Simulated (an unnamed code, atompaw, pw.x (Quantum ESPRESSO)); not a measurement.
From atom to crystal: PAW (atompaw) potential for Lu (Z = 71)

atompaw 4.2.0.5 input, output lines left out:

```
Lu 71
GGA-PBE scalarrelativistic loggrid 2001 logderivrange -7 5 301
6 6 5 4 0 0
6 1 0
5 2 1.5
4 3 13.5
0 0 0
c
c
c
c
v
v
c
c
c
v
v
c
c
v
v
3
3.00 2.80 2.95 2.05
n
n
y
0.5
n
y
-0.5
n
bloechl sinc
4 1 vpsmatchnc
```

Atomic tests: cutoffs needed: 35 Ry and 45 Ry (the cutoffs (Ry, on a coarse ladder) from which the occupation-weighted sum of valence levels, in a spherical-Bessel basis at the reference potential, stays within 10 and 1 mRy of its value at 400 Ry); ghost test: no extra level below or beside the all-electron valence levels (s, p, d, f tested) (spherical-Bessel basis up to 400 Ry, 20 bohr box); lowest eigenvalue of the overlap operator: 0.44 (s channel).

Crystal test: sc Lu in pw.x 7.5, no spin, 10³ k-points, Fermi–Dirac smearing 0.01 Ry, cutoffs 55/550 Ry. The reference is all-electron LAPW (unnamed code) with the same functional, mesh and smearing; V0 and B0 come from Birch–Murnaghan fits to the pressures at five volumes. Errors are pseudo minus all-electron; Δ is the rms difference of the E(V) curves that follow from these fits, minima aligned, over ±6 % about the mean V0. Mesh and smearing are coarse, so the numbers serve the comparison and aren't converged zero-temperature values; the lattice is a test structure that the element need not adopt.

All-electron: a0 = 3.209 Å (V0 = 33.03 Å³/atom), B0 = 28.6 GPa.

Q: How far does the potential miss the all-electron equation of state?

A: mean pressure error (GPa): -0.78; a0 (Å): 3.179; a0 error (%): -0.92; B0 error (%): -1.1; Δ (meV/atom): 5.7. This is a poor potential for the solid.

| V (Å³/atom) | P all-electron (GPa) | P pseudo (GPa) |
| --- | --- | --- |
| 31.439 | 1.52 | 0.63 |
| 32.267 | 0.69 | -0.13 |
| 33.094 | -0.05 | -0.80 |
| 33.921 | -0.73 | -1.47 |
| 34.749 | -1.35 | -2.06 |

Q: At the middle volume, how do free energy and pressure move when the wave cutoff is lowered (ecutrho held at 550 Ry)?

A:

```tsv
cutoff (Ry)	shift of F (meV/atom)	shift of P (GPa)
25	+772.2	-15.57
33	+104.1	-2.82
44	+6.4	-0.26
```

Input at the middle volume:

```
&control
  calculation='scf', prefix='x', pseudo_dir='./', outdir='./tmp', tstress=.true., disk_io='low'
/
&system
  ibrav=0, nat=1, ntyp=1, ecutwfc=55, ecutrho=550, nbnd=21,
  occupations='smearing', smearing='fd', degauss=0.01
/
&electrons
  conv_thr=1e-09, mixing_beta=0.4, electron_maxstep=70
/
ATOMIC_SPECIES
Lu 1.0 Lu.UPF
CELL_PARAMETERS angstrom
  3.21057698 0.00000000 0.00000000
  0.00000000 3.21057698 0.00000000
  0.00000000 0.00000000 3.21057698
ATOMIC_POSITIONS crystal
Lu 0.0000 0.0000 0.0000
K_POINTS automatic
10 10 10 0 0 0
```

```bash
pw.x < Lu.scf.in > Lu.scf.out
```

Lines of the output:

```
Message from routine setup:
     using ibrav=0 with symmetry is DISCOURAGED, use correct ibrav instead
     lattice parameter (alat)  =       6.0671  a.u.
     unit-cell volume          =     223.3294 (a.u.)^3
     number of electrons       =        25.00
     number of Kohn-Sham states=           21
     kinetic-energy cutoff     =      55.0000  Ry
     charge density cutoff     =     550.0000  Ry
     scf convergence threshold =      1.0E-09
     Exchange-correlation= SLA PW PBX PBC
     number of k points=    56  Fermi-Dirac smearing, width (Ry)=  0.0100
     iteration #  1     ecut=    55.00 Ry     beta= 0.40
     total energy              =   -1079.77615901 Ry
     estimated scf accuracy    <       0.00621793 Ry
     iteration #  2     ecut=    55.00 Ry     beta= 0.40
     total energy              =   -1079.79712563 Ry
     estimated scf accuracy    <       0.00753805 Ry
     iteration #  3     ecut=    55.00 Ry     beta= 0.40
     total energy              =   -1079.79525288 Ry
     estimated scf accuracy    <       0.00439615 Ry
     iteration #  4     ecut=    55.00 Ry     beta= 0.40
     total energy              =   -1079.79678023 Ry
     estimated scf accuracy    <       0.00006982 Ry
     iteration #  5     ecut=    55.00 Ry     beta= 0.40
     total energy              =   -1079.79696073 Ry
     estimated scf accuracy    <       0.00003929 Ry
     iteration #  6     ecut=    55.00 Ry     beta= 0.40
     total energy              =   -1079.79696944 Ry
     estimated scf accuracy    <       0.00001010 Ry
     iteration #  7     ecut=    55.00 Ry     beta= 0.40
     total energy              =   -1079.79698778 Ry
     estimated scf accuracy    <       0.00000158 Ry
     iteration #  8     ecut=    55.00 Ry     beta= 0.40
     total energy              =   -1079.79698685 Ry
     estimated scf accuracy    <       0.00000032 Ry
     iteration #  9     ecut=    55.00 Ry     beta= 0.40
     total energy              =   -1079.79698780 Ry
     estimated scf accuracy    <          5.3E-09 Ry
     iteration # 10     ecut=    55.00 Ry     beta= 0.40
     total energy              =   -1079.79698776 Ry
     estimated scf accuracy    <          6.2E-09 Ry
     iteration # 11     ecut=    55.00 Ry     beta= 0.40
     the Fermi energy is    15.5635 ev
!    total energy              =   -1079.79698776 Ry
     estimated scf accuracy    <          8.1E-10 Ry
     smearing contrib. (-TS)   =      -0.00851252 Ry
     convergence has been achieved in  11 iterations
          total   stress  (Ry/bohr**3)                   (kbar)     P=       -7.97
```

The run at the middle volume (56 k-points, 11 iterations) took about 62 s on one core of a shared host (Intel(R) Xeon(R) 6975P-C, 192 threads, 756 GiB, load 141).
